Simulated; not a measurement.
A trial structure of LuSc was built thus: species swapped into a database cell of PdAu (R-3m, No. 166), with Sc on the Pd sites and Lu on the Au sites. Lengths were set from tabulated atomic sizes, so they are only a guess.

```cif
data_structure
_symmetry_space_group_name_H-M 'R-3m:H'
_symmetry_Int_Tables_number 166
_cell_length_a 3.0314
_cell_length_b 3.0314
_cell_length_c 14.7037
_cell_angle_alpha 90.000
_cell_angle_beta 90.000
_cell_angle_gamma 120.000
_cell_volume 117.02
loop_
_atom_site_label
_atom_site_type_symbol
_atom_site_symmetry_multiplicity
_atom_site_Wyckoff_symbol
_atom_site_fract_x
_atom_site_fract_y
_atom_site_fract_z
_atom_site_occupancy
Lu1 Lu 3 a 0.00000 0.00000 0.00000 1
Sc1 Sc 3 b 0.66667 0.33333 0.83333 1
```

All numbers below come from DFT PBE, scalar-relativistic, plane waves, PAW. Cutoff 420 eV, Gaussian smearing, Γ-centred meshes. Cell and atoms relax first on a coarse mesh, the cell is then made exact in the group found at 0.06 to 0.08 Å, and last on a converged mesh; the steps can't lower the symmetry of their start. No spin polarisation.

A guess keeps its type if space group and coordination stay and the shape of the cell changes little (axis ratios within about 15 %, angles within 6°); the volume may change.

Question: Does it keep its structure type, or change into something else?

Answer: It keeps its type. The symmetry stays R-3m (No. 166). The end has the CuPt (L1_1) type. The volume per atom grows by 37.1 %, from 19.5 to 26.7 Å³. The shortest distance goes from 3.01 Å (Lu–Sc) to 3.35 Å (Lu–Sc). The ratio c/a of the conventional cell changes by a factor of 1.00. Counting neighbours within 15 % of an atom's shortest distance, the start has Lu 12, Sc 12 and the end Lu 12, Sc 12.

The last run used an 18×18×18 mesh for its 2-atom cell and Gaussian smearing of 0.10 eV. Symmetry constrained the relaxation, so the result can be a saddle point. Another cell of the same search, in Pmma, lies 47 meV/atom lower, so this cell isn't the stable form at this level.

Wall times, where recorded: PBE single point (2 atoms), 8.6 s; PBE cell relaxation (3 runs, 2 to 4 atoms), 21 s to 2.7 min each. They ran on one thread of Intel Xeon at 2.7 GHz. Launch command: `dft run input.yaml --threads 1 --pin off --max-ram 2560MiB --backend cpu --events-out ev --progress --plain --runs-dir out`. The times give a sense of scale, and aren't a controlled comparison. The hosts were shared, so the times are rough. The program was a development build.
